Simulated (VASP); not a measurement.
System: CaCuOF, 4 atoms in the cell.

Method: PBE+U, plane waves, standard recommended PAW potentials in VASP 6.6.1.

Cutoff 520 eV; potentials Cu_pv Ca_sv O F; PREC = Accurate; k-mesh 3×3×3 Γ-centred; Fermi–Dirac smearing of 0.15 eV; starting moments Cu1 0.5 μB; U(eff) = 7 eV on Cu d (Dudarev, sphere projectors).

```xyz
4
Lattice="1.6024 -0.8531 5.3700 -0.0134 2.0377 5.4313 -1.7187 -0.9048 5.3959" Properties=species:S:1:pos:R:3:forces:R:3 pbc="T T T" pressure_GPa=-1.26
Cu    1.0376    0.4510    7.9568   -0.1782    0.1630   -1.8826
Ca    0.9764    0.4618   15.9354    0.0063    0.0285    2.2508
O     1.0138    0.6591   12.3014    0.0006   -0.1352   -2.2493
F     0.9862    0.3476    3.7150    0.1713   -0.0563    1.8811
```

Forces are in eV/Å.

```yaml
Largest_force: 2.253 eV/Å on O3
Free_energy_TOTEN: -16.3720 eV
Energy_σ→0: -16.3513 eV
Smearing_term_TS: 10.4 meV/atom
Net_moment: 0.00 μB
Valence_electrons: 40
Irreducible_k-points: 14
```

VASP prints the stress at a fixed plane-wave basis, so it holds the Pulay stress of this cutoff.

All starting moments vanished in the run, so it ended non-magnetic; a magnetic state may lie lower. The k-mesh is coarse, so these values belong to this mesh and can lie far from the converged ones. The cell is a model and need not be the structure known for this compound.

Time and hardware: the VASP run behind this (4 atoms in its input) took 2.2 min on one MPI rank (processor not recorded). The command was `vasp_std`. The host was shared, so the time is rough.
